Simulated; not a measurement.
Level of theory: DFT PBE, scalar-relativistic, plane waves, PAW. Each cell gets a short relaxation within its symmetry: 420 eV, a coarse mesh through Γ, smearing of 0.2 eV, at most 16 steps to 0.08 eV/Å and 0.8 GPa. No spin polarisation. Energies are free energies per atom, good to about 0.1 eV/atom between metallic cells, end volumes are rough, and groups of ends are read at 0.1 Å.

Two trial cells of AlCu6, not yet relaxed:

A.

```xyz
7
Lattice="-3.2435 3.2435 2.4527 3.2435 -3.2435 2.4527 3.2435 3.2435 -2.4527" Properties=species:S:1:pos:R:3 pbc="T T T"
Al    0.0000    0.0000    2.4527
Cu    1.6408    1.6408    2.4527
Cu    1.6027    1.6027    0.0000
Cu   -1.6408    1.6408    2.4527
Cu    1.6408   -1.6408    2.4527
Cu    0.0000    3.2435    1.2263
Cu    3.2435    0.0000    1.2263
```

B.

```xyz
7
Lattice="0.0000 3.5349 3.5349 3.5349 0.0000 3.5349 3.5349 3.5349 0.0000" Properties=species:S:1:pos:R:3 pbc="T T T"
Al    1.7674    1.7674    1.7674
Cu    4.5517    4.5517    4.5517
Cu    2.5180    2.5180    4.5517
Cu    2.5180    4.5517    2.5180
Cu    4.5517    2.5180    2.5180
Cu    3.5349    3.5349    3.5349
Cu    0.0000    0.0000    0.0000
```

Task: Which is lower as given, and which after relaxing?

Result: As given, A is lower by 1.86 eV/atom. Relaxed, A is lower by 0.93 eV/atom, so the order holds. A goes from I4/mmm at 14.7 Å³/atom to I4/mmm at 13.0 Å³/atom and gains 0.18 eV/atom. B goes from F-43m at 12.6 Å³/atom to F-43m at 19.8 Å³/atom and gains 1.11 eV/atom. The closest pair in A goes from Al–Cu at 2.32 Å to Cu–Cu at 2.40 Å. The closest pair in B goes from Cu–Cu at 1.76 Å to Cu–Cu at 2.14 Å. At the end: counting all near atoms (those within 1.25 times the shortest distance at each site; a plus sign parts nearer from farther groups; a slash parts the counts of unlike sites), A has Al 4+8, Cu 10/9+2 and B has Al 20, Cu 4/16+6. The lowest end among all the guesses of this search lies 0.19 eV/atom under the better of the two.

Of two of the runs behind this (PBE cell relaxation; inputs of 7 atoms), the shorter needed 26 s of wall time and the longer 29 s, on one thread of Intel Xeon 6975P-C (Granite Rapids). Launch command: `dft run input.yaml --threads 1 --pin off --max-ram 2560MiB --backend cpu --events-out ev --progress --plain --runs-dir out`. The hosts were shared, so the times are rough. The program was a development build.
